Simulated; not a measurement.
A trial cell of BaHfO3, before relaxation:

```yaml
crystal:
  lattice:
    - [4.07951, 0.00000, 0.00000]
    - [0.00000, 4.07951, 0.00000]
    - [0.00000, 0.00000, 4.07951]
  atoms:
    - { symbol: Ba, position: [0.00000, 0.00000, 0.00000] }
    - { symbol: Hf, position: [0.50000, 0.50000, 0.50000] }
    - { symbol: O, position: [0.00000, 0.00000, 0.50000] }
    - { symbol: O, position: [0.50000, 0.00000, 0.00000] }
    - { symbol: O, position: [0.00000, 0.50000, 0.00000] }
```

Level of theory: DFT PBE, scalar-relativistic, plane waves, PAW. Cutoff 420 eV, Gaussian smearing, Γ-centred meshes. Cell and atoms relax first on a coarse mesh and then on a finer one. In between, the cell is made exact in the group found at 0.06 Å. In metals the finer mesh still leaves noise of several meV/atom or more. The steps can't lower the symmetry of their start. No spin polarisation.

A guess keeps its type if space group and coordination stay and the shape of the cell changes little (axis ratios within about 15 %, angles within 6°); the volume may change.

Question: Does it keep its structure type, or change into something else?

Answer: It keeps its type: symmetry leaves only the cell edge free. The symmetry stays Pm-3m (No. 221). The end has the cubic perovskite type. The volume per atom grows by 43.1 %, from 13.6 to 19.4 Å³. The shortest distance goes from 2.04 Å (Ba–O) to 2.30 Å (Ba–O). Counting neighbours within 15 % of an atom's shortest distance, the start has Ba 6, Hf 12, O 2 and the end Ba 6, Hf 12, O 2.

The last run used an 8×8×8 mesh for its 5-atom cell and Gaussian smearing of 0.10 eV. These runs have no spin–orbit coupling, which can matter for Hf. A structure relaxed within its symmetry needn't be a true minimum.

Wall time of the runs with 5 atoms in the input, where recorded: PBE single point, 2.6 s; PBE cell relaxation (2 runs), 22 to 27 s each. They ran on one thread of Intel Xeon Platinum 8259CL (Skylake/Cascade Lake). Launch command: `dft run input.yaml --threads 1 --pin off --max-ram 2048MiB --backend cpu --events-out ev --progress --plain --runs-dir out`. This isn't a like-for-like benchmark. The hosts were shared, and the program was a development build.
